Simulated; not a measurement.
Level of theory: DFT PBE, scalar-relativistic, plane waves, PAW. The final run on the 4-atom cell used 420 eV, a Γ-centred 12×12×10 mesh, 0.10 eV smearing and no spin polarisation.

Formation energies are uncorrected and count from the elements' standard states at the same level.

Question: Suggest a trial structure for a hexagonal metal that holds Se and 1 more element, with a formation energy near −0.05 eV/atom and a density near 6.88 g/cm³, in a cell of 4 atoms. Its symmetry should be P6_3/mmc (No. 194).

Answer: CuSe, space group P6_3/mmc (No. 194). Cu is surrounded by 6 Se at 2.60 Å and 2 Cu at 2.66 Å; Se has 6 Cu at 2.60 Å.

```cif
data_structure
_symmetry_space_group_name_H-M 'P 1'
_symmetry_Int_Tables_number 1
_cell_length_a 3.8674
_cell_length_b 3.8674
_cell_length_c 5.3108
_cell_angle_alpha 90.000
_cell_angle_beta 90.000
_cell_angle_gamma 120.000
_cell_volume 68.79
loop_
_atom_site_label
_atom_site_type_symbol
_atom_site_fract_x
_atom_site_fract_y
_atom_site_fract_z
_atom_site_occupancy
Cu1 Cu 0.00000 0.00000 0.00000 1
Cu2 Cu 0.00000 0.00000 0.50000 1
Se1 Se 0.33333 0.66667 0.75000 1
Se2 Se 0.66667 0.33333 0.25000 1
```

| Quantity | Value |
| --- | --- |
| Volume per atom | 17.20 Å³ |
| Density | 6.88 g/cm³ |
| Energy over the elements | −0.05 eV/atom |
| Gap on the 12×12×10 mesh of the 4-atom cell | 0 eV (a metal) |

The cell was reached from a generator's guess, though it ends in a space group that the Crystallography Open Database lists for this formula. The answer needn't be unique; the calculation gave this one.

No Hubbard U is applied to the 3d shell of Cu. The reference form of Se is held partly by dispersion forces, which this level lacks. A structure relaxed within its symmetry needn't be a true minimum.

Wall times with 4 atoms in the input, where recorded: PBE single point, 12 s; PBE cell relaxation (2 runs), 34 s to 2.2 min each. They ran on one thread of AMD EPYC 7R43 (Zen 3). Launch command: `dft run input.yaml --threads 1 --pin off --max-ram 2048MiB --backend cpu --events-out ev --progress --plain --runs-dir out`. Each time covers all that its run computed. The hosts were shared with other jobs. The program was a development build.
